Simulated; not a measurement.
Level of theory: DFT PBE, scalar-relativistic, plane waves, PAW. Several structures of CdO₃ from a search were relaxed, and the powder pattern of one of them was computed from 10° to 70° in 2θ (λ = 1.5406 Å).

Cu Kα1 powder pattern (kinematic, no thermal factors).
2θ (°) (relative intensity): 11.94 (100), 21.06 (12), 21.52 (13), 24.00 (17), 26.02 (21), 26.76 (11), 27.85 (12), 31.41 (38), 31.73 (14), 33.51 (50), 35.60 (7), 35.97 (12), 36.34 (1), 36.45 (15), 37.36 (11), 41.53 (13), 42.88 (9), 43.47 (18), 43.85 (8), 44.35 (2), 46.96 (5), 47.08 (13), 47.64 (1), 48.53 (3), 48.75 (6), 49.15 (4), 49.23 (4), 50.10 (3), 52.11 (2), 52.32 (2), 52.93 (3), 53.52 (3), 53.56 (10), 54.38 (2), 54.94 (5), 54.98 (3), 55.20 (13), 55.59 (4), 60.54 (6), 60.64 (5), 61.59 (5), 62.64 (3), 62.81 (5), 64.36 (3), 64.56 (6), 64.78 (2), 65.56 (4), 66.01 (4), 66.29 (4), 67.69 (2), 68.12 (2), 68.69 (3), 69.29 (3), 69.74 (3), 69.82 (2), 69.93 (2)

Question: Which structure gives it?
A.

```cif
data_structure
_symmetry_space_group_name_H-M 'P1'
_symmetry_Int_Tables_number 1
_cell_length_a 3.2648
_cell_length_b 3.3388
_cell_length_c 11.0864
_cell_angle_alpha 90.714
_cell_angle_beta 91.505
_cell_angle_gamma 90.000
_cell_volume 120.80
loop_
_atom_site_label
_atom_site_type_symbol
_atom_site_symmetry_multiplicity
_atom_site_Wyckoff_symbol
_atom_site_fract_x
_atom_site_fract_y
_atom_site_fract_z
_atom_site_occupancy
Cd1 Cd 1 a 0.98154 0.50304 0.89112 1
Cd2 Cd 1 a 0.50092 0.01183 0.10922 1
O1 O 1 a 0.50377 0.94426 0.44494 1
O2 O 1 a 0.51348 0.94959 0.55461 1
O3 O 1 a 0.01389 0.54079 0.55472 1
O4 O 1 a 0.00393 0.53563 0.44506 1
O5 O 1 a 0.48163 0.00312 0.89200 1
O6 O 1 a 0.00084 0.51175 0.10833 1
```

B.

```cif
data_structure
_symmetry_space_group_name_H-M 'P4/nmm:1'
_symmetry_Int_Tables_number 129
_cell_length_a 3.2818
_cell_length_b 3.2818
_cell_length_c 10.8344
_cell_angle_alpha 90.000
_cell_angle_beta 90.000
_cell_angle_gamma 90.000
_cell_volume 116.69
loop_
_atom_site_label
_atom_site_type_symbol
_atom_site_symmetry_multiplicity
_atom_site_Wyckoff_symbol
_atom_site_fract_x
_atom_site_fract_y
_atom_site_fract_z
_atom_site_occupancy
Cd1 Cd 2 c 0.00000 0.50000 0.88708 1
O1 O 2 c 0.50000 0.00000 0.44394 1
O2 O 2 c 0.50000 0.00000 0.55615 1
O3 O 2 c 0.50000 0.00000 0.88937 1
```

C.

```cif
data_structure
_symmetry_space_group_name_H-M 'P2_1/m'
_symmetry_Int_Tables_number 11
_cell_length_a 4.3489
_cell_length_b 3.8572
_cell_length_c 7.6449
_cell_angle_alpha 90.000
_cell_angle_beta 104.254
_cell_angle_gamma 90.000
_cell_volume 124.29
loop_
_atom_site_label
_atom_site_type_symbol
_atom_site_symmetry_multiplicity
_atom_site_Wyckoff_symbol
_atom_site_fract_x
_atom_site_fract_y
_atom_site_fract_z
_atom_site_occupancy
Cd1 Cd 2 e 0.70650 0.75000 0.40242 1
O1 O 2 e 0.52566 0.25000 0.11630 1
O2 O 2 e 0.29135 0.25000 0.98683 1
O3 O 2 e 0.22253 0.75000 0.43916 1
```

Answer: C. Its strongest line, at 2θ = 11.94°, has d = λ/(2 sin θ) = 7.409 Å and is the (0 0 1) reflection of the conventional P2_1/m cell with a = 4.349 Å, b = 3.857 Å, c = 7.645 Å, β = 104.3°. The others have their strongest lines at 16.0° (P1); 31.9° (P4/nmm). In energy it lies 54 meV/atom above the lowest of those shown.

These are computed cells and needn't be stable.

Cost: 3 of the runs behind this (PBE cell relaxation; inputs of 8 atoms) took 59 s to 6.9 min of wall time each, on 1 to 4 threads of Intel Xeon Platinum 8259CL (Skylake/Cascade Lake). Launch command of the longest: `dft run input.yaml --threads 1 --pin off --max-ram 2560MiB --backend cpu --events-out ev --progress --plain --runs-dir out`. The hosts were shared, and the program was a development build.
